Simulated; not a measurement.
Start of a relaxation of Ti4AlN3:

```
Ti Al N
1.0
     3.05000    0.00000    0.00000
    -1.52500    2.64138    0.00000
     0.00000    0.00000   23.90000
Ti Al N
8 2 6
Direct
  0.00000 0.00000 0.34530
  0.33333 0.66667 0.44580
  0.00000 0.00000 0.65470
  0.66667 0.33333 0.55420
  0.00000 0.00000 0.84530
  0.66667 0.33333 0.94580
  0.00000 0.00000 0.15470
  0.33333 0.66667 0.05420
  0.66667 0.33333 0.75000
  0.33333 0.66667 0.25000
  0.66667 0.33333 0.39510
  0.33333 0.66667 0.60490
  0.00000 0.00000 0.50000
  0.33333 0.66667 0.89510
  0.66667 0.33333 0.10490
  0.00000 0.00000 0.00000
```

Level of theory: DFT PBE, scalar-relativistic, plane waves, PAW. Cutoff 420 eV, Gaussian smearing, Γ-centred meshes. Cell and atoms relax first on a coarse mesh, the cell is then made exact in the group found at 0.06 to 0.08 Å, and last on a converged mesh; the steps can't lower the symmetry of their start. Collinear spin, starting moments Ti 1.0 (×8) μB; the moments died out early, so the last step has no spin.

A guess keeps its type if space group and coordination stay and the shape of the cell changes little (axis ratios within about 15 %, angles within 6°); the volume may change.

Q: Does it keep its structure type, or change into something else?

A: It keeps its type. The symmetry stays P6_3/mmc (No. 194). The volume per atom shrinks by 5.5 %, from 12.0 to 11.4 Å³. The shortest distance goes from 2.13 Å (Ti–N) to 2.07 Å (Ti–N). The ratio c/a of the conventional cell changes by a factor of 1.00. Counting neighbours within 15 % of an atom's shortest distance, the start has Al 12, N 6, Ti 3/6 and the end Al 12, N 6, Ti 3/6.

Energies over the elements count from the elements' standard structures at the same level (N₂ as a molecule), with no fitted energy shifts.

Q: At what energy does it end?

A: −1.47 eV/atom. Whether it is stable depends on the other phases of the system, which aren't compared here.

The last run used a 12×12×2 mesh (in the run's order of axes) for its 16-atom cell and Gaussian smearing of 0.10 eV. Symmetry constrained the relaxation, so the result can be a saddle point.

In counts of neighbours, a slash parts the counts of unlike sites.

Of two of the runs behind this (PBE cell relaxation; inputs of 16 atoms), the shorter took 1.8 min of wall time and the longer 4.4 min, on one thread of Arm Neoverse V2. Launch command: `dft run input.yaml --threads 1 --pin off --max-ram 2560MiB --backend cpu --events-out ev --progress --plain --runs-dir out`. The hosts were shared, and the program was a development build.
